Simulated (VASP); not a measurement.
## VASP inputs for KH (zincblende)

INCAR

```
GGA = PE
NSW = 0
LHFCALC = .TRUE.
ISTART = 1
LWAVE = .FALSE.
ALGO = Normal
PRECFOCK = Fast
ISMEAR = 0
EDIFF = 1E-7
SIGMA = 0.01
LREAL = .FALSE.
NBANDS = 12
ENCUT = 520
ISIF = 2
IBRION = -1
AEXX = 0.25
PREC = Accurate
NELM = 120
HFSCREEN = 0.2079
LCHARG = .FALSE.
LASPH = .TRUE.
```

The run starts from the orbitals of a PBE run on the same cell and mesh.

KPOINTS

```
KPOINTS created by Atomic Simulation Environment
0
Gamma
6 6 6
0 0 0
```

KPOINTS_OPT

```
special points
6
Reciprocal
0.0000000000 0.0000000000 0.0000000000 1
0.5000000000 0.0000000000 0.5000000000 1
0.5000000000 0.2500000000 0.7500000000 1
0.3750000000 0.3750000000 0.7500000000 1
0.5000000000 0.5000000000 0.5000000000 1
0.6250000000 0.2500000000 0.6250000000 1
```

POSCAR

```
K  H
 1.0000000000000000
     0.0000000000000000    3.1042287845000001    3.1042287845000001
     3.1042287845000001    0.0000000000000000    3.1042287845000001
     3.1042287845000001    3.1042287845000001    0.0000000000000000
 K   H
   1   1
Cartesian
  0.0000000000000000  0.0000000000000000  0.0000000000000000
  1.5521143922499998  1.5521143922499998  1.5521143922499998
```

VASP ran with the recommended PBE PAW datasets (10 valence electrons in the cell).

Problem. What does this run give?

Solution. gap between bands v and c 4.60 eV; least direct gap 4.82 eV; pressure -0.1 GPa.

Band v is the last that the valence electrons fill when counted band by band, and c is the next. Levels in eV from the top of v:

| point | v−1 | v | c | c+1 |
| --- | --- | --- | --- | --- |
| Γ | -13.57 | -1.58 | 6.76 | 8.35 |
| X | -13.62 | 0.00 | 4.82 | 6.33 |
| W | -13.62 | 0.00 | 5.45 | 6.17 |
| K | -13.61 | -0.03 | 5.29 | 5.98 |
| L | -13.59 | -0.37 | 4.60 | 8.24 |
